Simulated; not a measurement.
The calculation used DFT PBE, scalar-relativistic, plane waves, PAW. All cells share a 420 eV cutoff and Γ-centred k meshes spaced at most about 0.3 Å⁻¹ (about 0.25 or finer for metals, 2π included). No spin polarisation.

Temperature and zero-point effects are left out.

Compare these two cells of TiAl3, each relaxed at this level.

A. Space group P6_3/mmc (No. 194), hexagonal, a = 5.577 Å, c = 4.716 Å. Ti has 12 Al at 2.79–2.86 Å; around Al lie 8 Al at 2.77–2.85 Å and 4 Ti at 2.79–2.86 Å.

B. Space group Pm-3m (No. 221), cubic, a = 3.980 Å. Ti has 12 Al at 2.81 Å; Al has 4 Ti at 2.81 Å and 8 Al at 2.81 Å.

Question: Which would you expect to be lower, and how large is the difference?

Answer: B is lower, by 51 meV/atom. A has the Ni3Sn (D0_19) type, space group P6_3/mmc (No. 194), 15.9 Å³/atom and no gap on its mesh; B has the Cu3Au (L1_2) type, space group Pm-3m (No. 221), 15.8 Å³/atom and no gap. Origin: A, invented; B, reached from a Materials Project cell, among other starts. Shaken at random and relaxed again, B came back. The lowest form computed isn't among them: it has Ti and Al ordered on fcc sites, space group I4/mmm (No. 139), 15.8 Å³/atom and lies 33 meV/atom below the best shown. Checks on B: no imaginary mode on a 2×2×2 q mesh.

Cells without such a test can be saddle points. Some structure types and database cells were kept out of the candidates from the start, so a known form may be missing.

The cubic L1_2 arrangement is favoured over the hexagonal D0_19 one, though neither is the ground state. In both cells the listed neighbours of Ti are all Al, at similar distances, and the volumes almost coincide. Packing density and the number of short Ti–Al contacts therefore explain little of the 51 meV/atom. The difference more probably comes from the stacking of the close-packed layers, which alters the more distant shells and the way Ti d states mix with Al s and p states near the Fermi level.

The lower I4/mmm form fits the known preference of TiAl3 for tetragonal, fcc-derived order. Such order typically replaces some Ti–Ti second neighbours of L1_2 with Ti–Al pairs and, at this electron count, probably places the Fermi level closer to a pseudogap. The absence of imaginary modes in B is compatible with this: it supports a local minimum, hence metastability, not global stability. A density of states for each form would be needed to confirm the electronic explanation.
